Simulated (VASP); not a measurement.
**Input and output of a VASP PBE single-point calculation on CdO (strained wurtzite)**

INCAR

```
NSW = 0
ISIF = 2
EDIFF = 1E-7
LCHARG = .FALSE.
NBANDS = 26
GGA = PE
LREAL = .FALSE.
LASPH = .TRUE.
PREC = Accurate
ENCUT = 520
IBRION = -1
ISMEAR = -1
LWAVE = .FALSE.
SIGMA = 0.02
NELM = 120
```

KPOINTS

```
KPOINTS created by Atomic Simulation Environment
0
Gamma
12 12 4
0 0 0
```

KPOINTS_OPT

```
special points
7
Reciprocal
0.0000000000 0.0000000000 0.0000000000 1
0.5000000000 0.0000000000 0.0000000000 1
0.3333333333 0.3333333333 0.0000000000 1
0.0000000000 0.0000000000 0.5000000000 1
0.5000000000 0.0000000000 0.5000000000 1
0.3333333333 0.3333333333 0.5000000000 1
0.0000000000 0.0000000000 -0.0347490000 1
```

POSCAR

```
Cd O
 1.0000000000000000
     3.6865703473000000   -0.0000000000291561    0.0000000000000000
    -1.8432851736250000    3.1610530432145780    0.0000000000000000
     0.0000000000000000    0.0000000000000000    5.6349861386000004
 Cd  O
   2   2
Cartesian
  0.0000000000166297  2.1027895266767183 -0.0575218109863045
  1.8432851736583693  1.0582635165087031  2.7599712583136951
  0.0000000000166116  2.1004473223000457  2.1706416129613042
  1.8432851736583882  1.0606057208853761  4.9881346822613031
```

VASP ran with the recommended PBE PAW datasets (36 valence electrons in the cell).

Command

```
mpirun -np 1 vasp_std
```

OSZICAR

```
N       E                     dE             d eps       ncg     rms          rms(c)
DAV:   1     0.290855376734E+03    0.29086E+03   -0.19605E+04  6708   0.138E+03
DAV:   2    -0.305355510862E+01   -0.29391E+03   -0.27960E+03  7140   0.368E+02
DAV:   3    -0.193175115319E+02   -0.16264E+02   -0.16139E+02  7500   0.933E+01
DAV:   4    -0.194240217548E+02   -0.10651E+00   -0.10645E+00  7168   0.755E+00
DAV:   5    -0.194244064285E+02   -0.38467E-03   -0.38467E-03  7058   0.423E-01    0.160E+01
DAV:   6    -0.154213652404E+02    0.40030E+01   -0.11827E+01  8824   0.492E+01    0.120E+01
DAV:   7    -0.154555107905E+02   -0.34146E-01   -0.27572E+00  6724   0.135E+01    0.660E+00
DAV:   8    -0.154274335029E+02    0.28077E-01   -0.42306E-01  6742   0.440E+00    0.157E+00
DAV:   9    -0.154014320406E+02    0.26001E-01   -0.58918E-02  8560   0.224E+00    0.224E-01
DAV:  10    -0.154023155129E+02   -0.88347E-03   -0.80673E-03  6748   0.752E-01    0.109E-01
DAV:  11    -0.154027052937E+02   -0.38978E-03   -0.13823E-03  7130   0.317E-01    0.138E-01
DAV:  12    -0.154026235573E+02    0.81736E-04   -0.42554E-04  7138   0.203E-01    0.285E-02
DAV:  13    -0.154026237401E+02   -0.18280E-06   -0.26222E-05  6852   0.419E-02    0.705E-03
DAV:  14    -0.154026255413E+02   -0.18012E-05   -0.69031E-06  7046   0.210E-02    0.291E-03
DAV:  15    -0.154026255785E+02   -0.37195E-07   -0.39251E-07  6790   0.681E-03
   1 F= -.15402626E+02 E0= -.15402536E+02  d E =-.179655E-03
       N       E                     dE             ncg
DAV:   1     0.891033390549E+04   -0.52454E+04      364
DAV:   2     0.695963723843E+04   -0.19507E+04      400
DAV:   3     0.686409243070E+04   -0.95545E+02      408
DAV:   4     0.686347474508E+04   -0.61769E+00      396
DAV:   5     0.686347234796E+04   -0.23971E-02      394
DAV:   6     0.686347233335E+04   -0.14601E-04      414
DAV:   7     0.686347233325E+04   -0.10828E-06      384
DAV:   8     0.686347233324E+04   -0.13169E-08      296
```

From OUTCAR

```
k-points           NKPTS =    129   k-points in BZ     NKDIM =    129   number of bands    NBANDS=     26

   NELECT =      36.0000    total number of electrons

   dimension x,y,z NGX =    28 NGY =   28 NGZ =   42
   dimension x,y,z NGXF=    56 NGYF=   56 NGZF=   84

  energy-cutoff  :      520.00
  volume of cell :       65.67
      direct lattice vectors                 reciprocal lattice vectors
     3.686570347 -0.000000000  0.000000000     0.271254827  0.158175138  0.000000000
    -1.843285174  3.161053043  0.000000000     0.000000000  0.316350275  0.000000000
     0.000000000  0.000000000  5.634986139     0.000000000  0.000000000  0.177462726

 k-points in reciprocal lattice and weights: KPOINTS created by Atomic Simulation Env
   0.00000000  0.00000000  0.00000000       0.002
   0.08333333 -0.00000000  0.00000000       0.007
   0.16666667 -0.00000000  0.00000000       0.007
   0.25000000  0.00000000  0.00000000       0.007
   0.33333333 -0.00000000  0.00000000       0.007
   0.41666667 -0.00000000  0.00000000       0.007
   0.50000000  0.00000000  0.00000000       0.003
   0.00000000  0.08333333  0.00000000       0.003
   ...

 E-fermi :   0.3574

 k-point     1 :       0.0000    0.0000    0.0000
  band No.  band energies     occupation
      1     -16.4847      2.00000
      2     -16.1880      2.00000
      3      -6.6495      2.00000
      4      -6.6308      2.00000
      5      -6.4970      2.00000
      6      -6.4858      2.00000
      7      -6.4806      2.00000
      8      -5.8996      2.00000
      9      -5.8931      2.00000
     10      -5.6293      2.00000
     11      -5.6255      2.00000
     12      -5.4265      2.00000
     13      -3.5159      2.00000
     14      -0.3095      2.00000
     15      -0.2643      2.00000
     16       0.1266      1.99998
     17       0.2489      1.99122
     18       0.3323      1.55682
     19       0.3545      1.07262
     20       4.3511      0.00000
     21       7.1979      0.00000
     22      11.8126      0.00000
     23      11.9181      0.00000
     24      12.6503      0.00000
     25      12.7022      0.00000
     26      13.8072      0.00000

 k-point     2 :       0.0833   -0.0000    0.0000
  band No.  band energies     occupation
      1     -16.4685      2.00000
      2     -16.1817      2.00000
      3      -6.6440      2.00000
      4      -6.6099      2.00000
      5      -6.4794      2.00000
      6      -6.4575      2.00000
      7      -6.4486      2.00000
      8      -5.9113      2.00000
      9      -5.8973      2.00000
     10      -5.6815      2.00000
     11      -5.6238      2.00000
     12      -5.3801      2.00000
     13      -3.4506      2.00000
     14      -0.5312      2.00000
     15      -0.3552      2.00000
     16      -0.3408      2.00000
     17       0.1672      1.99985
     18       0.3009      1.88798
     19       0.9259      0.00000
     20       4.5859      0.00000
     21       7.2248      0.00000
     22      11.0532      0.00000
     23      11.8418      0.00000
     24      12.2651      0.00000
     25      12.8661      0.00000
     26      13.9232      0.00000

 k-point     3 :       0.1667   -0.0000    0.0000
  band No.  band energies     occupation
      1     -16.4237      2.00000
      2     -16.1656      2.00000
      3      -6.6207      2.00000
      4      -6.5486      2.00000
      5      -6.4338      2.00000
      6      -6.3731      2.00000
      7      -6.3614      2.00000
      8      -5.9453      2.00000
      9      -5.8978      2.00000
     10      -5.7684      2.00000
     11      -5.6131      2.00000
     12      -5.3131      2.00000
     13      -3.2691      2.00000
     14      -1.1478      2.00000
     15      -0.8289      2.00000
     16      -0.5745      2.00000
     17       0.0685      2.00000
     18       0.1660      1.99986
     19       1.6531      0.00000
     20       5.1775      0.00000
     21       7.3043      0.00000
     22       9.8028      0.00000
     23      11.4118      0.00000
     24      11.8042      0.00000
     25      13.1449      0.00000
     26      13.1892      0.00000

 k-point     4 :       0.2500    0.0000    0.0000
  band No.  band energies     occupation
      1     -16.3607      2.00000
      2     -16.1459      2.00000
      3      -6.5731      2.00000
      4      -6.4756      2.00000
      5      -6.3511      2.00000
      6      -6.2542      2.00000
      7      -6.2318      2.00000
      8      -5.9837      2.00000
      9      -5.8746      2.00000
     10      -5.8265      2.00000
     11      -5.6008      2.00000
     12      -5.2725      2.00000
     13      -3.0222      2.00000
     14      -1.8416      2.00000
     15      -1.3443      2.00000
     16      -0.8762      2.00000
     17      -0.0905      2.00000
     18      -0.0263      2.00000
     19       2.4633      0.00000
     20       5.9118      0.00000
     21       7.4252      0.00000
     22       8.6392      0.00000
     23      10.5784      0.00000
     24      11.8506      0.00000
     25      12.0693      0.00000
     26      13.1912      0.00000

 k-point     5 :       0.3333   -0.0000    0.0000
  band No.  band energies     occupation
      1     -16.2939      2.00000
      2     -16.1307      2.00000
      3      -6.5353      2.00000
      4      -6.4227      2.00000
      5      -6.2245      2.00000
      6      -6.1126      2.00000
      7      -6.0922      2.00000
      8      -6.0055      2.00000
      9      -5.8238      2.00000
     10      -5.8153      2.00000
     11      -5.5896      2.00000
     12      -5.2722      2.00000
     13      -2.8694      2.00000
     14      -2.4192      2.00000
     15      -1.7843      2.00000
     16      -1.1841      2.00000
     17      -0.2962      2.00000
     18      -0.2277      2.00000
     19       3.3339      0.00000
     20       6.5871      0.00000
     21       7.3770      0.00000
     22       7.8044      0.00000
     23       9.9413      0.00000
     24      11.1917      0.00000
     25      11.9531      0.00000
     26      13.0210      0.00000

 k-point     6 :       0.4167   -0.0000    0.0000
  band No.  band energies     occupation
      1     -16.2396      2.00000
      2     -16.1254      2.00000
      3      -6.5259      2.00000
      4      -6.3988      2.00000
      5      -6.1299      2.00000
      6      -6.0326      2.00000
      7      -5.9890      2.00000
      8      -5.9187      2.00000
      9      -5.7441      2.00000
     10      -5.7298      2.00000
     11      -5.5812      2.00000
     12      -5.3379      2.00000
     13      -3.1067      2.00000
     14      -2.6600      2.00000
     15      -1.9175      2.00000
     16      -1.4168      2.00000
     17      -0.5016      2.00000
     18      -0.3812      2.00000
     19       4.1941      0.00000
     20       6.5710      0.00000
     21       7.1155      0.00000
     22       7.7279      0.00000
     23       9.5645      0.00000
     24      10.7268      0.00000
     25      12.0524      0.00000
     26      12.8474      0.00000

 k-point     7 :       0.5000    0.0000    0.0000
  band No.  band energies     occupation
      1     -16.2171      2.00000
      2     -16.1263      2.00000
      3      -6.5264      2.00000
      4      -6.3929      2.00000
      5      -6.1026      2.00000
      6      -6.0361      2.00000
      7      -5.9504      2.00000
      8      -5.8413      2.00000
      9      -5.7102      2.00000
     10      -5.5783      2.00000
     11      -5.5680      2.00000
     12      -5.4692      2.00000
     13      -3.2547      2.00000
     14      -2.7710      2.00000
     15      -1.8753      2.00000
     16      -1.5041      2.00000
     17      -0.5987      2.00000
     18      -0.4388      2.00000
     19       4.7052      0.00000
     20       6.0684      0.00000
     21       7.3696      0.00000
     22       7.6310      0.00000
     23       9.4464      0.00000
     24      10.6122      0.00000
     25      12.0948      0.00000
     26      12.7784      0.00000

 k-point     8 :       0.0000    0.0833    0.0000
  band No.  band energies     occupation
      1     -16.4683      2.00000
      2     -16.1817      2.00000
      3      -6.6298      2.00000
      4      -6.6248      2.00000
      5      -6.4676      2.00000
      6      -6.4644      2.00000
      7      -6.4530      2.00000
      8      -5.9065      2.00000
      9      -5.9025      2.00000
     10      -5.6835      2.00000
     11      -5.6211      2.00000
     12      -5.3802      2.00000
     13      -3.4499      2.00000
     14      -0.4968      2.00000
     15      -0.3904      2.00000
     16      -0.3286      2.00000
     17       0.1696      1.99983
     18       0.2836      1.95129
     19       0.9343      0.00000
     20       4.5856      0.00000
     21       7.2252      0.00000
     22      11.1114      0.00000
     23      11.7585      0.00000
     24      12.2701      0.00000
     25      12.8245      0.00000
     26      13.9464      0.00000

 ...

  Total        1.4688681      1.5869871      1.6359512      0.0000000      0.0000000      0.0000000
  in kB       35.8382021     38.7201298     39.9147833      0.0000000      0.0000000      0.0000000
  external PRESSURE =      38.1577051 kB  Pullay stress =       0.0000000 kB

 POSITION                                       TOTAL-FORCE (eV/Angst)
 -----------------------------------------------------------------------------------
      0.00000      2.10279      5.57746        -0.000000     -0.002377     -0.009172
      1.84329      1.05826      2.75997         0.000000      0.002377     -0.009172
      0.00000      2.10045      2.17064        -0.000000     -0.001783      0.009172
      1.84329      1.06061      4.98813         0.000000      0.001783      0.009172
 -----------------------------------------------------------------------------------
    total drift:                                0.000000      0.000000      0.001583

  FREE ENERGIE OF THE ION-ELECTRON SYSTEM (eV)
  ---------------------------------------------------
  free  energy   TOTEN  =       -15.4026255785 eV

  energy  without entropy=      -15.4024459237  energy(sigma->0) =      -15.40253575
```

```
gap between bands v and c : 0.00 eV
least direct gap          : 0.00 eV
pressure                  : 3.8 GPa
```

Band v is the last that the valence electrons fill when counted band by band, and c is the next.

The run took about 3.2 min on one core of a shared host (Intel Xeon Platinum 8488C) and held 0.4 GiB at most.
